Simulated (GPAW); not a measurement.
# TiO (F-43m) in GPAW: convergence with k mesh

Aim: find how far k mesh must go before the results for TiO settle, at PBE. This setting moves, with any that are tied to it; all else stays.

All numbers are computed with GPAW 26.7.0; they aren't measurements. Logs are shortened: lines on timing, memory, paths and dates and some standing lists are left out, and cuts for length are marked. The log counts tension as positive stress, the text compression.

## 1. The crystal as given

Symmetry: F-43m, No. 216, cubic system. Conventional cell: a = 4.939 Å, b = 4.939 Å, c = 4.939 Å, α = 90.00°, β = 90.00°, γ = 90.00°. Around Ti (site symmetry -43m) lie 4 O at 2.14 Å. O (site symmetry -43m) is surrounded by 4 Ti at 2.14 Å.

The cell comes from a database or a generator and needn't be the stable form of this composition.

## 2. With k mesh 2 × 2 × 2

File run.py:

```python
from ase.dft.bandgap import bandgap
from ase.io import read, write
from ase.units import GPa
from gpaw import GPAW, PW

atoms = read('POSCAR')

calc = GPAW(mode=PW(800),
            xc='PBE',
            kpts={'size': (2, 2, 2), 'gamma': True},
            occupations={'name': 'fermi-dirac', 'width': 0.05},
            nbands=19,
            convergence={'density': 1e-05, 'energy': 1e-05},
            maxiter=100,
            txt='gpaw.txt')
atoms.calc = calc
energy = atoms.get_potential_energy()
forces = atoms.get_forces()
stress = atoms.get_stress()
calc.write('gs.gpw')
write('result.traj', atoms)
print(f'Energy: {energy:.6f} eV')
print('Forces (eV/A):')
print(forces.round(4))
print('Stress (GPa):', (stress / GPa).round(3))
print('Fermi level:', round(calc.get_fermi_level(), 4), 'eV')
print(f'Gap: {bandgap(calc)[0]:.4f} eV, direct: {bandgap(calc, direct=True)[0]:.4f} eV')
```

File POSCAR:

```
TiO
1.0
    0.0000000000      2.4692916300      2.4692916300
    2.4692916300      0.0000000000      2.4692916300
    2.4692916300      2.4692916300      0.0000000000
Ti O
1 1
Direct
    0.0000000000      0.0000000000      0.0000000000
    0.2500000000      0.2500000000      0.2500000000
```

Potentials or basis: GPAW PAW data sets (gpaw-data 1.2.1), pw.

Run with:

```sh
$ OMP_NUM_THREADS=1 python run.py
```

Wall time 4.3 s (1 thread of Arm Neoverse V1, shared host); peak memory 0.15 GiB.

Results:

| Item | Value |
| --- | --- |
| Free energy | -15.7892 eV |
| Pressure | -16.6 GPa |
| Band gap on the k mesh | 0.38 eV, indirect (least direct gap 0.56 eV) |

## 3. With k mesh 3 × 3 × 3

run.py: that of step 2 with these lines changed.

```diff
@@ -9,3 +9,3 @@
             xc='PBE',
-            kpts={'size': (2, 2, 2), 'gamma': True},
+            kpts={'size': (3, 3, 3), 'gamma': True},
             occupations={'name': 'fermi-dirac', 'width': 0.05},
```

POSCAR is that of step 2.

Potentials or basis: GPAW PAW data sets (gpaw-data 1.2.1), pw.

Run with:

```sh
$ OMP_NUM_THREADS=1 python run.py
```

It took 5.2 s on 1 thread of Arm Neoverse V1, shared host; peak memory 0.15 GiB.

What came out:

```
Free energy            : -15.9224 eV
Pressure               : -21.1 GPa
Band gap on the k mesh : none (metal or under the smearing width)
```

## 4. With k mesh 4 × 4 × 4

run.py: that of step 3 with these lines changed.

```diff
@@ -9,3 +9,3 @@
             xc='PBE',
-            kpts={'size': (3, 3, 3), 'gamma': True},
+            kpts={'size': (4, 4, 4), 'gamma': True},
             occupations={'name': 'fermi-dirac', 'width': 0.05},
```

POSCAR is that of step 3.

Run with:

```sh
$ OMP_NUM_THREADS=1 python run.py
```

Wall time 7.3 s (1 thread of Arm Neoverse V1, shared host); peak memory 0.15 GiB.

Results:

| Item | Value |
| --- | --- |
| Free energy | -15.8511 eV |
| Pressure | -21.8 GPa |
| Band gap on the k mesh | none (metal or under the smearing width) |

## 5. With k mesh 5 × 5 × 5

run.py: that of step 4 with these lines changed.

```diff
@@ -9,3 +9,3 @@
             xc='PBE',
-            kpts={'size': (4, 4, 4), 'gamma': True},
+            kpts={'size': (5, 5, 5), 'gamma': True},
             occupations={'name': 'fermi-dirac', 'width': 0.05},
```

POSCAR is that of step 4.

Run with:

```sh
$ OMP_NUM_THREADS=1 python run.py
```

Run time: 8.6 s. Hardware: 1 thread of Arm Neoverse V1, shared host; peak memory 0.15 GiB.

Results (log left out):

| Property | Result |
| --- | --- |
| Free energy | -15.8635 eV |
| Pressure | -21.5 GPa |
| Band gap on the k mesh | none (metal or under the smearing width) |

## 6. With k mesh 6 × 6 × 6

run.py: that of step 5 with these lines changed.

```diff
@@ -9,3 +9,3 @@
             xc='PBE',
-            kpts={'size': (5, 5, 5), 'gamma': True},
+            kpts={'size': (6, 6, 6), 'gamma': True},
             occupations={'name': 'fermi-dirac', 'width': 0.05},
```

POSCAR is that of step 5.

Potentials or basis: GPAW PAW data sets (gpaw-data 1.2.1), pw.

Run with:

```sh
$ OMP_NUM_THREADS=1 python run.py
```

Run time: 12 s. Hardware: 1 thread of Arm Neoverse V1, shared host; peak memory 0.16 GiB.

Results (log left out):

| Quantity | Value |
| --- | --- |
| Free energy | -15.8435 eV |
| Pressure | -21.2 GPa |
| Band gap on the k mesh | none (metal or under the smearing width) |

## 7. With k mesh 7 × 7 × 7

run.py: that of step 6 with these lines changed.

```diff
@@ -9,3 +9,3 @@
             xc='PBE',
-            kpts={'size': (6, 6, 6), 'gamma': True},
+            kpts={'size': (7, 7, 7), 'gamma': True},
             occupations={'name': 'fermi-dirac', 'width': 0.05},
```

POSCAR is that of step 6.

Run with:

```sh
$ OMP_NUM_THREADS=1 python run.py
```

It took 15 s on 1 thread of Arm Neoverse V1, shared host; peak memory 0.16 GiB.

Results (log left out):

```yaml
Free_energy: -15.8460 eV
Pressure: -21.3 GPa
Band_gap_on_the_k_mesh: none (metal or under the smearing width)
```

## 8. With k mesh 8 × 8 × 8

run.py: that of step 7 with these lines changed.

```diff
@@ -9,3 +9,3 @@
             xc='PBE',
-            kpts={'size': (7, 7, 7), 'gamma': True},
+            kpts={'size': (8, 8, 8), 'gamma': True},
             occupations={'name': 'fermi-dirac', 'width': 0.05},
```

POSCAR is that of step 7.

Run with:

```sh
$ OMP_NUM_THREADS=1 python run.py
```

Wall time 20 s (1 thread of Arm Neoverse V1, shared host); peak memory 0.16 GiB.

It converged, with:

```
Free energy            : -15.8412 eV
Pressure               : -21.3 GPa
Band gap on the k mesh : none (metal or under the smearing width)
```

## 9. With k mesh 10 × 10 × 10

run.py: that of step 8 with these lines changed.

```diff
@@ -9,3 +9,3 @@
             xc='PBE',
-            kpts={'size': (8, 8, 8), 'gamma': True},
+            kpts={'size': (10, 10, 10), 'gamma': True},
             occupations={'name': 'fermi-dirac', 'width': 0.05},
```

POSCAR is that of step 8.

Potentials or basis: GPAW PAW data sets (gpaw-data 1.2.1), pw.

Run with:

```sh
$ OMP_NUM_THREADS=1 python run.py
```

Run time: 32 s. Hardware: 1 thread of Arm Neoverse V1, shared host; peak memory 0.18 GiB.

The run converged. Its results:

* Free energy: -15.8419 eV
* Pressure: -21.2 GPa
* Band gap on the k mesh: none (metal or under the smearing width)

## 10. With k mesh 12 × 12 × 12

run.py: that of step 9 with these lines changed.

```diff
@@ -9,3 +9,3 @@
             xc='PBE',
-            kpts={'size': (10, 10, 10), 'gamma': True},
+            kpts={'size': (12, 12, 12), 'gamma': True},
             occupations={'name': 'fermi-dirac', 'width': 0.05},
```

POSCAR is that of step 9.

Potentials or basis: GPAW PAW data sets (gpaw-data 1.2.1), pw.

Run with:

```sh
$ OMP_NUM_THREADS=1 python run.py
```

gpaw.txt:

```text
__  _  _
 | _ |_)|_||  |
 |__||  | ||/\| - 26.7.0

Input parameters:
  mode=PW(ecut=800.0),
  convergence={'density': 1e-05, 'energy': 1e-05},
  kpts=MonkhorstPack(size=(12, 12, 12), gamma=True),
  maxiter=100,
  nbands=19,
  occupations=Occupations(name='fermi-dirac', width=0.05),
  xc=XC(name='PBE')

Diagonalizing LCAO Hamiltonian
Converting LCAO to pw mode

           O

       Ti

Atoms  # Å, Bohr magnetons
|   | symbol |        x |        y |        z |    initial magnetic moments |
|---|--------|----------|----------|----------|-----------------------------|
| 0 |     Ti | 0.000000 | 0.000000 | 0.000000 | ( 0.0000,  0.0000,  0.0000) |
| 1 |      O | 1.234646 | 1.234646 | 1.234646 | ( 0.0000,  0.0000,  0.0000) |

Unit cell  # Å
| periodic |        x |        y |        z |  lengths |    angles |
|----------|----------|----------|----------|----------|-----------|
|      yes | 0.000000 | 2.469292 | 2.469292 | 3.492106 | 60.000000 |
|      yes | 2.469292 | 0.000000 | 2.469292 | 3.492106 | 60.000000 |
|      yes | 2.469292 | 2.469292 | 0.000000 | 3.492106 | 60.000000 |

Number of symmetries: 24
Symmetry operations  # r_c * U_cc + t_c -> r_c
|    | kind |            matrix            |
|----|------|------------------------------|
|  0 |  E   |  1, 0, 0,  0, 1, 0,  0, 0, 1 |
|  1 |  σ   |  1, 0, 0,  0, 0, 1,  0, 1, 0 |
|  2 |  σ   |  1, 0,-1,  0, 1,-1,  0, 0,-1 |
|  3 |  C3  |  1, 0,-1,  0, 0,-1,  0, 1,-1 |
|  4 |  C3  |  1,-1, 0,  0,-1, 1,  0,-1, 0 |
|  5 |  σ   |  1,-1, 0,  0,-1, 0,  0,-1, 1 |
|  6 |  σ   |  0, 1, 0,  1, 0, 0,  0, 0, 1 |
|  7 |  C3  |  0, 1, 0,  0, 0, 1,  1, 0, 0 |
|  8 |  C2  |  0, 1,-1,  1, 0,-1,  0, 0,-1 |
|  9 |  S4  |  0, 1,-1,  0, 0,-1,  1, 0,-1 |
| 10 |  C3  |  0, 0, 1,  1, 0, 0,  0, 1, 0 |
| 11 |  σ   |  0, 0, 1,  0, 1, 0,  1, 0, 0 |
| 12 |  S4  |  0, 0,-1,  1, 0,-1,  0, 1,-1 |
| 13 |  C3  |  0, 0,-1,  0, 1,-1,  1, 0,-1 |
| 14 |  S4  |  0,-1, 1,  1,-1, 0,  0,-1, 0 |
| 15 |  C2  |  0,-1, 1,  0,-1, 0,  1,-1, 0 |
| 16 |  C3  |  0,-1, 0,  1,-1, 0,  0,-1, 1 |
| 17 |  S4  |  0,-1, 0,  0,-1, 1,  1,-1, 0 |
| 18 |  S4  | -1, 1, 0, -1, 0, 1, -1, 0, 0 |
| 19 |  C3  | -1, 1, 0, -1, 0, 0, -1, 0, 1 |
| 20 |  C3  | -1, 0, 1, -1, 1, 0, -1, 0, 0 |
| 21 |  S4  | -1, 0, 1, -1, 0, 0, -1, 1, 0 |
| 22 |  σ   | -1, 0, 0, -1, 1, 0, -1, 0, 1 |
| 23 |  C2  | -1, 0, 0, -1, 0, 1, -1, 1, 0 |

BZ-sampling:
  Number of BZ points: 1728
  Number of IBZ points: 72

  Monkhorst-Pack size: [12, 12, 12]
  Monkhorst-Pack shift: [0.041666666666666664, 0.041666666666666664, 0.041666666666666664]

K-points  # in reciprocal-cell coordinates
|     |                                coordinates |     weight |
|-----|--------------------------------------------|------------|
|   0 | ( -0.00000000,  -0.00000000,  -0.00000000) | 0.00057870 |
|   1 | (  0.08333333,   0.08333333,  -0.00000000) | 0.00347222 |
|   2 | (  0.08333333,   0.08333333,   0.08333333) | 0.00462963 |
|   3 | (  0.16666667,   0.08333333,   0.08333333) | 0.00694444 |
|   4 | (  0.16666667,   0.16666667,  -0.00000000) | 0.00347222 |
|   5 | (  0.16666667,   0.16666667,   0.08333333) | 0.01388889 |
|   6 | (  0.16666667,   0.16666667,   0.16666667) | 0.00462963 |
|   7 | (  0.25000000,   0.16666667,   0.08333333) | 0.01388889 |
|   8 | (  0.25000000,   0.16666667,   0.16666667) | 0.01388889 |
|   9 | (  0.25000000,   0.25000000,  -0.00000000) | 0.00347222 |
| ... |                                            |            |
|  71 | (  0.50000000,   0.50000000,   0.50000000) | 0.00231481 |

Plane wave coefficients: 1572
Cutoff: 800.0 eV

Spin-components: 1 (collinear spins)
Bands:           19
Projectors:      11
Spin-degeneracy: 2
Datatype:        complex128

Parallelization:
  kpt:    1
  domain: 1
  band:   1

Density:
  Valence electrons: 18.0
  Components: 1
  Grid points: [24 24 24]
  Charge: 0.0  # |e|

Potential:
  Grid points: [24 24 24]

species:
  Ti:
    name:    Titanium
    Z:       22.0
    valence: 12
    core:    10
    charge:  0.0  # [|e|]
    compensation charges:
      type: gauss
      rc: 0.38  # [Å]
      lmax: 2
    cutoffs:
      filter: 2.23  # [Å]
      core: 1.02  # [Å]
    projectors
    | kind |    occ | energy [eV] | rcut [Å] |
    |------|--------|-------------|----------|
    |   3s |  2.000 |     -62.623 |    1.270 |
    |   4s |  2.000 |      -4.466 |    1.270 |
    |   3p |  6.000 |     -38.862 |    1.058 |
    |   4p |  0.000 |      -1.466 |    1.058 |
    |   3d |  2.000 |      -4.258 |    1.058 |
    |    d |        |      22.953 |    1.058 |

    Using partial waves for Ti as LCAO basis

  O:
    name:    Oxygen
    Z:       8.0
    valence: 6
    core:    2
    charge:  0.0  # [|e|]
    compensation charges:
      type: gauss
      rc: 0.21  # [Å]
      lmax: 2
    cutoffs:
      filter: 1.17  # [Å]
      core: 0.83  # [Å]
    projectors
    | kind |    occ | energy [eV] | rcut [Å] |
    |------|--------|-------------|----------|
    |   2s |  2.000 |     -23.961 |    0.688 |
    |   2p |  4.000 |      -9.029 |    0.598 |
    |    s |        |       3.251 |    0.688 |
    |    p |        |      18.182 |    0.598 |
    |    d |        |       0.000 |    0.619 |

    Using partial waves for O as LCAO basis

Reference energy: -25264.866583  # eV

eigensolver:
  PPCG
  Converge bands: occupied
  niter=2

density mixing:
  MSR1-Mixer
  Pratt-step length: 0.05
  Maximum mixing coefficient: 0.75
  Old densities: 10
  SVD Regularization: 0.005
  Good broyden scale: 1.0
  Trust region scale: 1.0
  Backstep threshold: 4.0
  History deletion threshold: 6.0
  Fourier metric: weight=20.0, sigma=0.015

occupation numbers:
  Fermi-Dirac:
    width: 0.0500  # eV

poisson solver:
  ecut: 6400.0  # eV

xc functional:
  name: PBE with 2 nearest neighbor stencil

convergence criteria:
- Maximum integral of absolute [dens]ity change: 1e-05 electrons / valence electron
- Maximum [total energy] change in last 3 cyles: 1e-05 eV / valence electron
- Maximum integral of absolute [eigenst]ate change: 4e-08 eV^2 / valence electron
maximum number of iterations: 100

SCF iterations
|iter     | |      energy | eigst |  dens |
|---------|-|-------------|-------|-------|
|iter:   1| |  -17.450770 | -0.06 |       |
|iter:   2| |  -16.795074 | -2.11 | -0.94 |
|iter:   3| |  -15.841115 | -1.37 | -1.02 |
|iter:   4| |  -15.821621 | -2.87 | -1.47 |
|iter:   5| |  -15.827317 | -3.17 | -1.70 |
|iter:   6| |  -15.828008 | -3.85 | -2.25 |
|iter:   7| |  -15.828120 | -4.93 | -2.86 |
|iter:   8| |  -15.828098c| -5.85 | -3.27 |
|iter:   9| |  -15.828097c| -7.79c| -4.25 |
|iter:  10| |  -15.828097c| -8.17c| -4.91 |
|iter:  11| |  -15.828097c| -8.98c| -5.59c|

Converged in 11 steps
Energy contributions relative to reference atoms: (reference = -25264.866583)

Energy contributions:
  Kinetic:           4.283329
  Coulomb:          -8.276539
  Zero:              0.223628
  External:          0.000000
  Xc:              -12.045464
  Entropy:          -0.026101
  Spinorbit:         0.000000
  ----------------------------
  Free energy:     -15.841147
  Extrapolated:    -15.828097

dipole moment: (-16.599934, -16.599934, -16.599934)  # |e|*Ang

Fermi level: 6.970
Eigenvalues  # (at kpt = [-0.000, -0.000, -0.000])
| band index |      eig [eV] | occ [0-2] |
|------------|---------------|-----------|
|          0 |       -51.248 |     2.000 |
|          1 |       -27.441 |     2.000 |
|          2 |       -27.441 |     2.000 |
|          3 |       -27.441 |     2.000 |
|          4 |       -13.209 |     2.000 |
|          5 |         0.912 |     2.000 |
|          6 |         0.912 |     2.000 |
|          7 |         0.912 |     2.000 |
|          8 |         5.619 |     2.000 |
|          9 |         7.326 |     0.002 |
|         10 |         7.326 |     0.002 |
|         11 |         9.357 |     0.000 |
|         12 |         9.357 |     0.000 |
|         13 |         9.357 |     0.000 |
|         14 |        19.459 |     0.000 |
|         15 |        19.459 |     0.000 |
|         16 |        19.459 |     0.000 |
|        ... |               |           |
|         18 |        23.844 |     0.000 |

No gap
No difference between direct/indirect transitions

Forces  # eV/Ang
|       x |        y |        z |
|---------|----------|----------|
| 0.00000 |  0.00000 | -0.00000 |  # Ti   0
| 0.00000 | -0.00000 |  0.00000 |  # O    1

Stress tensor  # eV/Ang^3
|         x |         y |         z |
|-----------|-----------|-----------|
|  0.133123 | -0.000000 | -0.000000 |
| -0.000000 |  0.133123 | -0.000000 |
| -0.000000 | -0.000000 |  0.133123 |

# Writing to gs.gpw (mode='')
```

stdout:

```text
Energy: -15.828097 eV
Forces (eV/A):
[[ 0.  0. -0.]
 [ 0. -0.  0.]]
Stress (GPa): [21.329 21.329 21.329 -0.    -0.    -0.   ]
Fermi level: 6.9703 eV
Gap: 0.0000 eV, direct: 0.0000 eV
```

It took 46 s on 1 thread of Arm Neoverse V1, shared host; peak memory 0.2 GiB.

Results:

```
Free energy            : -15.8411 eV
Pressure               : -21.3 GPa
Band gap on the k mesh : none (metal or under the smearing width)
```

## 11. Result

```
      k mesh  energy less the tightest run, at zero smearing (meV/atom)  pressure (GPa)  gap on the mesh (eV)  SCF cycles  CPU time (s)  peak memory (GiB)
   2 × 2 × 2                                                      21.91          -16.64                 0.377          11           4.3               0.15
   3 × 3 × 3                                                     -29.07          -21.14                 0.000          12           5.2               0.15
   4 × 4 × 4                                                      -6.33          -21.76                 0.000          11           7.3               0.15
   5 × 5 × 5                                                     -11.57          -21.46                 0.000          11           8.6               0.15
   6 × 6 × 6                                                      -1.38          -21.20                 0.000          11            12               0.16
   7 × 7 × 7                                                      -1.67          -21.33                 0.000          11            15               0.16
   8 × 8 × 8                                                      -0.05          -21.33                 0.000          11            20               0.16
10 × 10 × 10                                                      -0.63          -21.22                 0.000          11            32               0.18
12 × 12 × 12                                                       0.00          -21.33                 0.000          11            46                0.2
```

Against the tightest run, the energy stays within 1 meV/atom from 8 × 8 × 8 on; the gap on the mesh stays within 0.01 eV from 3 × 3 × 3 on. Not settled before the last step: the pressure (to 0.1 GPa). Meshes of other sizes hit other points, so gaps and Fermi surfaces needn't settle smoothly. The tightest run that finished is the yardstick and may itself not be fully converged.

Caveats: so large a pressure means that the cell lies far from this level's equilibrium, or that cutoff or potentials fall short; semilocal functionals often make such compounds metallic where correlation or magnetic order opens a gap, which also shifts bond lengths.
